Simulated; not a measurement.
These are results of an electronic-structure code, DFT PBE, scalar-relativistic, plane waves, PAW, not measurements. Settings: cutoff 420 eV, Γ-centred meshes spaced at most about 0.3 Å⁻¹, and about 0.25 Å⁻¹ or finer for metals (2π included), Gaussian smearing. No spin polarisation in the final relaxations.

These are static total energies at zero pressure. All come from trial cells, and lower structures may exist.

Question: These unrelaxed guesses for Al₃In₂Sb₅ are each relaxed within their symmetry. Order them by the energy at which they end, lowest first.
A.

```
Al In Sb
1.0
     5.59523    0.00000    0.00000
     0.00000   14.53586    0.00000
     0.00000    0.00000    3.05358
Al In Sb
3 2 5
Direct
  0.00000 0.20000 0.00000
  0.00000 0.00000 0.00000
  0.00000 0.80000 0.00000
  0.00000 0.60000 0.00000
  0.00000 0.40000 0.00000
  0.50000 0.60000 0.25000
  0.50000 0.40000 0.25000
  0.50000 0.20000 0.25000
  0.50000 0.00000 0.25000
  0.50000 0.80000 0.25000
```

B.

```
Al In Sb
1.0
     2.90717    0.00000    0.00000
     0.00000    5.59523    0.00000
     0.00000    0.00000   15.26788
Al In Sb
3 2 5
Direct
  0.00000 0.00000 0.00000
  0.00000 0.00000 0.20000
  0.00000 0.00000 0.80000
  0.00000 0.00000 0.40000
  0.00000 0.00000 0.60000
  0.00000 0.50000 0.15000
  0.00000 0.50000 0.35000
  0.00000 0.50000 0.55000
  0.00000 0.50000 0.75000
  0.00000 0.50000 0.95000
```

Answer: A (ends in Pmm2, 0 meV/atom), B (ends in Pmmm, 73 meV/atom). Even the lowest end lies +0.09 eV/atom against the elements.

Spin–orbit coupling, which can matter for Sb, is left out. Cells relaxed within their symmetry can be saddle points. Some types were kept out of the candidates beforehand, so the set may lack a known form.

Of two of the runs behind this (PBE cell relaxation; inputs of 10 atoms), the shorter took 32 min of wall time and the longer 41 min, on one thread of Intel Xeon at 2.5 GHz (Skylake/Cascade Lake). Launch command: `dft run input.yaml --threads 1 --pin off --max-ram 2560MiB --backend cpu --events-out ev --progress --plain --runs-dir out`. The hosts were shared, and the program was a development build.
